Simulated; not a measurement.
zincblende-structured AcAs

The computed numbers are results of PBE, scalar-relativistic (no spin polarisation) in a plane-wave PAW code at 600 eV, 8×8×8 k-mesh, Gaussian smearing of 0.05 eV; PAW files: the program's generated set soft_2.

```cif
data_structure
_symmetry_space_group_name_H-M 'P 1'
_symmetry_Int_Tables_number 1
_cell_length_a 4.9870
_cell_length_b 4.9870
_cell_length_c 4.9870
_cell_angle_alpha 60.000
_cell_angle_beta 60.000
_cell_angle_gamma 60.000
_cell_volume 87.70
loop_
_atom_site_label
_atom_site_type_symbol
_atom_site_fract_x
_atom_site_fract_y
_atom_site_fract_z
_atom_site_occupancy
Ac1 Ac 0.00000 0.00000 0.00000 1
As1 As 0.25000 0.25000 0.25000 1
```

This is a trial structure made by placing the elements on a prototype's sites, so it needn't be the stable form.

The geometry was relaxed with PBE and stays fixed; the gap of the first row includes a band path, the others are on their meshes. A negative pressure means that the level wants a smaller cell.

```tsv
level	k-mesh	gap (eV)	P (GPa)	f electrons (Löwdin)	rough cost (core-min)
PBE	8×8×8	1.09	0.0	0.34	–
```

(1) What do the gap and the pressure become under LDA (8×8×8)?

(2) What do the gap and the pressure become under PBEsol (8×8×8)?

(3) Give the gap and the pressure for r²SCAN (8×8×8).

(4) What do the gap and the pressure become under PBE with spin–orbit coupling (8×8×8)?

Answers:

(1) Gap 0.89 eV, pressure -2.4 GPa; cost about 18 core-seconds.

(2) Gap 0.97 eV, pressure -1.5 GPa; cost of the order of 17 core-seconds.

(3) Gap 1.48 eV, pressure -0.1 GPa; cost roughly 27 core-seconds.

(4) Gap 0.96 eV, pressure -0.2 GPa; cost roughly 100 core-seconds.

**Reading the ladder.**

To first order a pressure P at this geometry moves the equilibrium volume by ΔV/V ≈ P/B0, with B0 = 38 GPa from PBE's equation of state: PBE with spin–orbit coupling −0.18/38.1 = −0.5 %, about 43.6 Å³/atom; r²SCAN −0.13/38.1 = −0.3 %, about 43.7 Å³/atom; PBEsol −1.49/38.1 = −3.9 %, about 42.1 Å³/atom; LDA −2.40/38.1 = −6.3 %, about 41.1 Å³/atom (from 43.85). These are estimates, not relaxations, and those over 6 % overshoot where the cell shrinks, since it stiffens.

The pressures rise from LDA over PBEsol to PBE. The gradient terms favour an uneven density and so weaken the binding; PBEsol's are smaller than PBE's, and LDA has none.

Spin–orbit coupling narrows the gap on the mesh by 0.12 eV: it mixes and splits the levels near the band edges, and the outer parts move into the gap.

Kohn–Sham gaps of semilocal functionals lie under measured ones, often by a third or more.

Pressures are a third of the stress tensor's trace; costs are rough, on shared cores.

Hardware for the timed run behind this: 2 threads of Arm Neoverse V1. The host was shared, and the program was a development build.
